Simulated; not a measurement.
Start of a relaxation of Mg₃NiS₄:

```cif
data_structure
_symmetry_space_group_name_H-M 'P-43m'
_symmetry_Int_Tables_number 215
_cell_length_a 5.3772
_cell_length_b 5.3772
_cell_length_c 5.3772
_cell_angle_alpha 90.000
_cell_angle_beta 90.000
_cell_angle_gamma 90.000
_cell_volume 155.47
loop_
_atom_site_label
_atom_site_type_symbol
_atom_site_symmetry_multiplicity
_atom_site_Wyckoff_symbol
_atom_site_fract_x
_atom_site_fract_y
_atom_site_fract_z
_atom_site_occupancy
Mg1 Mg 3 d 0.50000 0.00000 0.00000 1
Ni1 Ni 1 b 0.50000 0.50000 0.50000 1
S1 S 4 e 0.75000 0.25000 0.75000 1
```

Theory: DFT PBE, scalar-relativistic, plane waves, PAW. Cutoff 420 eV, Gaussian smearing, Γ-centred meshes. Cell and atoms relax first on a coarse mesh and then on a finer one. In between, the cell is made exact in the group found at 0.06 Å. In metals the finer mesh still leaves noise of several meV/atom or more. The steps can't lower the symmetry of their start. Collinear spin, starting moments Ni 2.0 μB.

A guess keeps its type if space group and coordination stay and the shape of the cell changes little (axis ratios within about 15 %, angles within 6°); the volume may change.

Problem. Does it keep its structure type, or change into something else?

Solution. It keeps its type. The symmetry stays P-43m (No. 215). The volume per atom grows by 11.8 %, from 19.4 to 21.7 Å³. The shortest distance goes from 2.33 Å (Mg–S and Ni–S) to 2.30 Å (Ni–S). Counting neighbours within 15 % of an atom's shortest distance, the start has Mg 4, Ni 4, S 4 and the end Mg 4, Ni 4, S 4.

The zero of energy is the elements' standard structures at the same level; no fitted shifts are applied.

Problem. At what energy does it end?

Solution. −1.03 eV/atom.

The last run used collinear spin, an 8×8×8 mesh for its 8-atom cell and Gaussian smearing of 0.10 eV. No Hubbard U is applied to the 3d shell of Ni. The reference form of S is held partly by dispersion forces, which this level lacks. The magnetic state reached may not be the lowest. A structure relaxed within its symmetry needn't be a true minimum. Another cell of Mg3NiS4 relaxed alike but without spin, in P4/mmm, lies 38 meV/atom lower, so this cell isn't the stable form at this level.

Wall-clock times with 8 atoms in the input, where recorded: PBE single point, 6.7 s; PBE cell relaxation (3 runs), 29 to 58 s each. They ran on one thread of AMD EPYC 9R45 (Zen 5). Launch command: `dft run input.yaml --threads 1 --pin off --max-ram 2560MiB --backend cpu --events-out ev --progress --plain --runs-dir out`. Each time covers all that its run computed. The hosts were shared with other jobs. The program was a development build.
